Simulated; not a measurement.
**Two states of LiVO2**

```
CELL_PARAMETERS angstrom
1.44994 2.51136 0.00000
4.34981 -2.51136 0.00000
0.00000 -1.67424 4.80850
ATOMIC_POSITIONS crystal
O 0.36240 0.87920 0.72480
O 0.86240 0.37920 0.72480
O 0.13760 0.62080 0.27520
O 0.63760 0.12080 0.27520
Li 0.00000 0.00000 0.00000
Li 0.50000 0.50000 0.00000
V 0.25000 0.25000 0.50000
V 0.75000 0.75000 0.50000
```

Method: PBE, with U_eff = 3.58 eV on V d (all-electron-ortho-atomic projectors); PAW, plane waves to 420 eV, 6×4×6 Γ-centred mesh, fermi-dirac occupations (width 0.1 eV), atoms fixed.

State A: V7 up, V8 down (collinear spin). State B: V7 up, V8 up (collinear spin).

Question: Which state is lower, and how do they differ?

Answer: State A is lower by 9.8 meV an atom at zero smearing.

```tsv
state	free energy (meV/atom)	largest moment in a small sphere (μB)	net moment (μB/cell)	gap on mesh (eV)	pressure (GPa)	largest force (eV/Å)
A	0.0	1.48	0.00	1.97	15.5	1.24
B	9.8	1.52	4.00	2.03	16.2	1.14
```

Origin: a known structure type with other elements, at an estimated volume, so it need not be a known compound. Caveats: atoms or cell far from equilibrium.

Time and hardware: of two timed runs behind this (inputs of 8 atoms), the shorter took 3.2 min of wall time and the longer 3.4 min, on one thread (processor not recorded). The program was a development build.
